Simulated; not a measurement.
Theory: DFT PBE, scalar-relativistic, plane waves, PAW. Cutoff 420 eV, Γ-centred meshes of about 0.25 Å⁻¹ or finer for metals and 0.3 Å⁻¹ for insulators (2π included), Gaussian smearing. No spin polarisation.

These are static total energies at zero pressure.

Two forms of HfSi2B4 were relaxed alike.

1.

```
CELL_PARAMETERS angstrom
3.20526 -2.45950 0.00000
3.20526 2.45950 0.00000
-2.68511 0.00000 5.47823
ATOMIC_POSITIONS crystal
Hf 0.21618 0.21618 0.42628
Si 0.20272 0.67713 0.92509
Si 0.67713 0.20272 0.92509
B 0.86098 0.86098 0.65225
B 0.97717 0.59736 0.14267
B 0.59736 0.97717 0.14267
B 0.82624 0.82624 0.38144
```

2.

```
CELL_PARAMETERS angstrom
3.04096 0.00000 0.00000
-1.52048 2.63355 0.00000
0.00000 0.00000 9.71778
ATOMIC_POSITIONS crystal
Hf 0.00000 0.00000 0.00000
Si 0.00000 0.00000 0.63271
Si 0.00000 0.00000 0.36729
B 0.66667 0.33333 0.18619
B 0.33333 0.66667 0.18619
B 0.33333 0.66667 0.81381
B 0.66667 0.33333 0.81381
```

Problem. Which is lower in energy, and by how much?

Solution. Cell 2 is lower, by 32 meV/atom. Cell 1 has space group Cm (No. 8), 12.3 Å³/atom and no gap on its mesh; cell 2 has space group P6/mmm (No. 191), 11.1 Å³/atom and no gap. Counting B or Si atoms around Hf (for each partner element, those within 1.25 times its shortest distance or 1.15 times the sum of covalent radii, where it is the nearest in units of that sum or under 1.3; a plus sign parts groups by distance over the sum of covalent radii), cell 1 has Hf 13 and cell 2 has Hf 12+2. Cell 1 holds Si–Si pairs (shortest 2.33 Å) and B–B units of three or more atoms (shortest 1.57 Å); cell 2 holds B–B nets (shortest 1.76 Å). The denser one is the lower, and pressure would at first widen the difference. Even the lower one lies +0.04 eV/atom against the reference forms of the elements (uncorrected), so neither is stable at this level. Both come from trial cells of a structure search.

These runs have no spin–orbit coupling, which can matter for Hf. Cell 2 has imaginary phonons (to 189i cm⁻¹), so it is a saddle point at this level. Other cells relaxed within their symmetry can be saddle points.

Wall-clock times, where recorded: PBE cell relaxation (2 runs, 7 atoms), 37 s to 4 min each on one thread; PBE phonon run, 8.3 min on 3 threads. They ran on Intel Xeon Platinum 8259CL (Skylake/Cascade Lake). Launch command of the longest: `dft run input.yaml --threads 3 --pin off --max-ram 7680MiB --backend cpu --events-out ev --progress --plain --runs-dir out`. The times give a sense of scale, and aren't a controlled comparison. The hosts were shared with other jobs. The program was a development build.
